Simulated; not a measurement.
Level of theory: DFT PBE, scalar-relativistic, plane waves, PAW. All cells share a 420 eV cutoff and Γ-centred k meshes spaced about 0.3 Å⁻¹ or finer (0.25 for metals, 2π included). No spin polarisation.

These relaxed cells of La2Ta both derive from the bcc lattice, more or less distorted, and differ in how La and Ta are arranged on its sites.

Cell 1.

```xyz
6
Lattice="6.0622 -1.8874 0.0000 6.0622 1.8874 0.0000 -3.2570 0.0000 7.9499" Properties=species:S:1:pos:R:3 pbc="T T T"
La    9.5486    0.0000    6.2524
La    6.0933    0.0000    5.0483
La   -0.6813    0.0000    1.6975
La    2.7740    0.0000    2.9016
Ta    8.2235    0.0000    0.4357
Ta    0.6438    0.0000    7.5142
```

Cell 2.

```xyz
3
Lattice="5.3562 0.0000 0.0000 -2.6781 4.6386 0.0000 0.0000 0.0000 3.3979" Properties=species:S:1:pos:R:3 pbc="T T T"
La    0.0000    0.0000    1.6990
La    0.0000    3.0924    0.0000
Ta    2.6781    1.5462    1.6990
```

**Question.** Which of the two orders is favoured, and by what margin per atom?

**Answer.** Cell 1 (C2/m) is lower; cell 2 (P-6m2) lies 234 meV/atom higher. Cell 1, 30.3 Å³/atom, no gap on its mesh: La on its first site has 2 Ta at 3.21 Å, 2 La at 3.44 Å, 3 Ta at 3.46–3.64 Å and 6 La at 3.66–3.91 Å; La on its second site has 2 Ta at 3.17 Å, 2 La at 3.44 Å, 1 Ta at 3.52 Å and 8 La at 3.66–3.96 Å; Ta has 2 Ta at 2.71 Å, 4 La at 3.17–3.21 Å and 4 La at 3.46–3.64 Å. Cell 2, 28.1 Å³/atom, no gap on its mesh: La on its first site has 3 Ta at 3.09 Å and 8 La at 3.40–3.53 Å; La on its second site has 8 La at 3.40–3.53 Å and 6 Ta at 3.53 Å; Ta is surrounded by 3 La at 3.09 Å, 2 Ta at 3.40 Å and 6 La at 3.53 Å.

Spin–orbit coupling, which can matter for Ta, is left out. A magnetic state wasn't ruled out in cells without spin, among them P-6m2. With atoms moved at random, cell 2 came back. Cell 1 had no clear such test and can be a saddle point. Other orderings may lie lower.

Wall-clock times, where recorded: PBE cell relaxation (2 runs, 3 to 6 atoms), 1.8 to 7.6 min each on one thread; PBE phonon run, 18 min on 3 threads. They ran on Arm Neoverse V1. Launch command of the longest: `dft run input.yaml --threads 3 --pin off --max-ram 7680MiB --backend cpu --events-out ev --progress --plain --runs-dir out`. This isn't a like-for-like benchmark. The hosts were shared, so the times are rough. The program was a development build.
